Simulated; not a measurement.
Theory: DFT PBE, scalar-relativistic, plane waves, PAW. Settings: cutoff 420 eV, Γ-centred meshes spaced at most about 0.3 Å⁻¹, and about 0.25 Å⁻¹ or finer for metals (2π included), Gaussian smearing. No spin polarisation.

Temperature and zero-point effects are left out.

Compare these two cells of B3N2, each relaxed at this level.

1.

```yaml
crystal:
  lattice:
    - [3.44739, 0.00000, 0.00000]
    - [-1.72370, 2.98553, 0.00000]
    - [0.00000, 0.00000, 4.28772]
  atoms:
    - { symbol: B, position: [0.33446, 0.00000, 0.00000] }
    - { symbol: B, position: [0.00000, 0.33446, 0.00000] }
    - { symbol: B, position: [0.66554, 0.66554, 0.00000] }
    - { symbol: N, position: [0.00000, 0.00000, 0.75802] }
    - { symbol: N, position: [0.00000, 0.00000, 0.24198] }
```

2.

```yaml
crystal:
  lattice:
    - [3.33616, 0.00000, 0.00000]
    - [-1.66808, 2.88920, 0.00000]
    - [0.00000, 0.00000, 9.20188]
  atoms:
    - { symbol: B, position: [0.50000, 0.00000, 0.00000] }
    - { symbol: B, position: [0.00000, 0.50000, 0.00000] }
    - { symbol: B, position: [0.50000, 0.50000, 0.00000] }
    - { symbol: N, position: [0.00000, 0.00000, 0.44012] }
    - { symbol: N, position: [0.00000, 0.00000, 0.55988] }
```

Problem. Which would you expect to be lower, and how large is the difference?

Solution. Cell 2 is lower, by 23 meV/atom. Cell 1 has space group P-62m (No. 189), 8.8 Å³/atom and no gap on its mesh; cell 2 has space group P6/mmm (No. 191), 17.7 Å³/atom and no gap. Counting N atoms around B (those within 1.25 times the shortest such distance or 1.15 times the sum of covalent radii, 1.27 where that leaves under three; a plus sign parts nearer from farther groups; the shortest distance is added where it exceeds 1.18 times the sum of covalent radii), cell 1 has B 2 and cell 2 has B 4+8 from 4.4 Å. Cell 1 holds B–B nets (shortest 1.99 Å); cell 2 holds B–B nets (shortest 1.67 Å) and N–N pairs as short as in free N₂ molecules (shortest 1.10 Å). Even the lower one lies +0.57 eV/atom against the reference forms of the elements (uncorrected), so neither is stable at this level. Both come from invented guesses. Shaken at random and relaxed again, cell 1 came back. The lowest form computed isn't among them: it has space group P-3m1 (No. 164), 13.2 Å³/atom and lies 0.87 eV/atom below the best shown.

For metals, differences of a few meV/atom aren't resolved. No dispersion correction is applied, so the spacing and binding between layers, chains or molecules are poorly described (P-62m, P6/mmm), and this can change margins and order among such cells. In P-62m, P6/mmm an odd number of electrons in the primitive cell allows no gap without spin; a larger cell or a magnetic state could open one. Cells without such a test can be saddle points. Some types were kept out of the candidates beforehand, so the set may lack a known form.
